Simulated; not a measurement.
**Relaxing sodium (omega (AlB2-type))**

Method: DFT, RPBE, plane waves (420 eV) with PAW, scalar-relativistic. (PAW data from PBE, frozen cores regenerated.)

k-point mesh 6×6×9, Fermi-Dirac smearing 0.1 eV, no spin polarisation. Cell and atoms relax.

Starting structure:

```cif
data_structure
_symmetry_space_group_name_H-M 'P 1'
_symmetry_Int_Tables_number 1
_cell_length_a 5.9730
_cell_length_b 5.9730
_cell_length_c 3.6615
_cell_angle_alpha 90.000
_cell_angle_beta 90.000
_cell_angle_gamma 120.000
_cell_volume 113.13
loop_
_atom_site_label
_atom_site_type_symbol
_atom_site_fract_x
_atom_site_fract_y
_atom_site_fract_z
_atom_site_occupancy
Na1 Na 0.00000 0.00000 0.00000 1
Na2 Na 0.33333 0.66667 0.50000 1
Na3 Na 0.66667 0.33333 0.50000 1
```

What cell does the relaxation end in?

P6/mmm with a = 6.145 Å, c = 3.645 Å (c/a = 0.593); 39.74 Å³ per atom against 37.71 at the start (5.4 %).

How much energy does the relaxation gain?

4.1 meV per atom.

Path of the relaxation (the plane waves are chosen anew near the end, which can shift the energy a little):

```
step  E − E(final) (meV/atom)  V (Å³/atom)  P (GPa)  max force (eV/Å)
   0                     4.12       37.709     0.43             0.000
   1                     2.59       38.149     0.33             0.000
   2                     0.02       39.736     0.02             0.000
   3                     0.00       39.736     0.02             0.000
```

Run time: the RPBE relaxation behind this (3 atoms in its input) took 10 s on 2 threads (processor not recorded). The program was a development build.
